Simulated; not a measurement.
**Pb, hcp: geometry optimisation**

Theory: DFT, r2SCAN, plane waves (500 eV) with PAW, scalar-relativistic. (PAW data from PBE, frozen cores regenerated.)

k-point mesh 10×10×6, Fermi-Dirac smearing 0.1 eV, no spin polarisation. Cell and atoms relax.

Starting structure:

```yaml
crystal:
  lattice:
    - [3.5005272341, 0.0, 0.0]
    - [-1.7502636171, 3.0315455114, 0.0]
    - [0.0, 0.0, 5.7163609733]
  atoms:
    - { symbol: Pb, position: [0.3333333333, 0.6666666667, 0.25] }
    - { symbol: Pb, position: [0.6666666667, 0.3333333333, 0.75] }
hamiltonian:
  xc: r2scan
  pseudopotentials:
    kind: paw
    paw:
      Pb: "pseudopotentials/Pb.paw"
basis:
  ecutwfc: 500
  fft_grid_basis: typed
kpoints:
  mp_grid: { grid: [10, 10, 6], shift: [0, 0, 0] }
magnetization:
  spin_polarized: false
scf:
  occupations: { method: fermi_dirac, width: 0.1 }
relax:
  max_steps: 60
  f_tol: 0.01
  cell: {}
output:
  write_density: true
  write_potential: true
  elf: true
  volumetric_format: npy
```

Question: What cell does the relaxation end in?

Answer: P6_3/mmc with a = 3.517 Å, c = 5.783 Å (c/a = 1.644); 30.98 Å³ per atom against 30.33 at the start (2.1 %).

Question: How much energy does the relaxation gain?

Answer: 2.0 meV per atom.

Time and hardware: the r2SCAN relaxation behind this (2 atoms in its input) needed 44 s (wall time) on one thread of Intel Xeon Platinum 8259CL (Skylake/Cascade Lake). Launch command: `dft run input.yaml --threads 1 --pin off --max-ram 3584MiB --backend cpu --events-out ev --progress --plain --runs-dir out`. The host was shared with other jobs. The program was a development build.
